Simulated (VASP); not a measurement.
Crystal: TbS.

```xyz
2
Lattice="0.0000 3.0298 3.0298 3.0298 0.0000 3.0298 3.0298 3.0298 0.0000" Properties=species:S:1:pos:R:3 pbc="T T T"
Tb    0.0000    0.0000    0.0000
S     1.5149    1.5149    1.5149
```

The cell comes from a database or a generator and needn't be the stable form of this composition.

Base run:

```yaml
Program: VASP 6.6.1
Functional: r2SCAN
Potentials_or_basis: VASP PAW PBE potentials, release 64 (Tb, S)
Cutoff: 520 eV
k_mesh: 5 × 5 × 5
Occupations: gaussian, width 0.05 eV
Spin: collinear spin, ferromagnetic start
Starting_moments: "[6.0, 0.0] μB"
Fixed_moment: 0 μB
Hubbard_terms: Tb f U = 2 eV
```

Its results: pressure 6.4 GPa; net moment 0.00 μB per cell; site moments Tb -0.34; S -0.01 μB.

**Question.** The run is repeated on the same cell with these changes: fixed moment from 0 μB to none; further incar settings from ALGO = Normal; EDIFF = 1e-07; NBANDS = 24 to ALGO = Normal; EDIFF = 1e-07. What comes out?

**Answer.** Pressure 3.7 GPa; net moment 5.70 μB per cell; site moments Tb +5.64; S -0.03 μB.

Caveats: the magnetic or orbital state may not be the lowest; the PAW data sets were made with another functional, which shifts forces and pressure a little; the moment is held away from its start (some runs); the total moment is fixed, so each spin has its own Fermi level (some runs).

Timing: of two timed runs behind this (r2SCAN+U single point; inputs of 2 atoms), the shorter took 8 min of wall time and the longer 9.8 min, on one MPI rank of AMD EPYC 7R43 (Zen 3). Launch command: `mpirun -np 1 vasp_std > vasp.out`. The hosts were shared, so the times are rough.
